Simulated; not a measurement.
All numbers below come from DFT PBE, scalar-relativistic, plane waves, PAW. Several structures of Mg5Te2 from a search were relaxed, and the powder pattern of one of them was computed from 10° to 70° in 2θ (λ = 1.5406 Å).

Cu Kα1 powder pattern (kinematic, no thermal factors).
2θ (°) (relative intensity): 19.13 (23), 20.02 (69), 22.22 (2), 27.83 (62), 28.46 (17), 30.08 (1), 34.52 (100), 38.83 (17), 40.69 (32), 44.06 (18), 45.33 (10), 45.75 (16), 48.84 (8), 50.02 (24), 57.50 (22), 58.90 (10), 59.81 (1), 61.52 (13), 62.53 (4), 62.87 (3), 63.74 (6), 66.37 (5), 66.69 (3), 67.54 (12)

Problem. Which structure gives it?
A.

```
Mg Te
1.0
     2.08546    1.20404   12.87520
    -2.08546    1.20404   12.87520
     0.00000   -2.40808   12.87520
Mg Te
5 2
Direct
  0.42257 0.42257 0.42257
  0.00000 0.00000 0.00000
  0.14204 0.14204 0.14204
  0.85796 0.85796 0.85796
  0.57743 0.57743 0.57743
  0.71215 0.71215 0.71215
  0.28785 0.28785 0.28785
```

B.

```
Mg Te
1.0
     4.43124    0.00000    0.00000
     0.00000    4.43124    0.00000
     0.00000    0.00000    9.27010
Mg Te
5 2
Cartesian
  0.0000 2.2156 6.8005
  2.2156 0.0000 6.8005
  0.0000 2.2156 2.4696
  2.2156 0.0000 2.4696
  0.0000 0.0000 0.0000
  2.2156 2.2156 0.0000
  2.2156 2.2156 4.6350
```

C.

```
Mg Te
1.0
     4.24267    0.00000    0.00000
    -2.12133    3.67426    0.00000
     0.00000    0.00000   12.38070
Mg Te
5 2
Cartesian
  0.0000 2.4495 8.9465
  2.1213 1.2248 7.0271
  2.1213 1.2248 3.4342
  0.0000 2.4495 5.3536
  0.0000 0.0000 0.0000
  2.1213 1.2248 10.6379
  0.0000 2.4495 1.7428
```

Solution. B. Its strongest line, at 2θ = 34.52°, has d = λ/(2 sin θ) = 2.596 Å and is the (1 1 2) reflection of the conventional P4/mmm cell with a = 4.431 Å, c = 9.270 Å. The others have their strongest lines at 28.2° (P-3m1); 29.5° (R-3m). In energy it lies 37 meV/atom above the lowest of those shown.

These are computed cells and needn't be stable.

Time and hardware: 3 of the runs behind this (PBE cell relaxation; inputs of 7 atoms) took 2.3 to 12 min of wall time each, on one thread of Intel Xeon at 2.7 GHz. Launch command: `dft run input.yaml --threads 1 --pin off --max-ram 2560MiB --backend cpu --events-out ev --progress --plain --runs-dir out`. The hosts were shared with other jobs. The program was a development build.
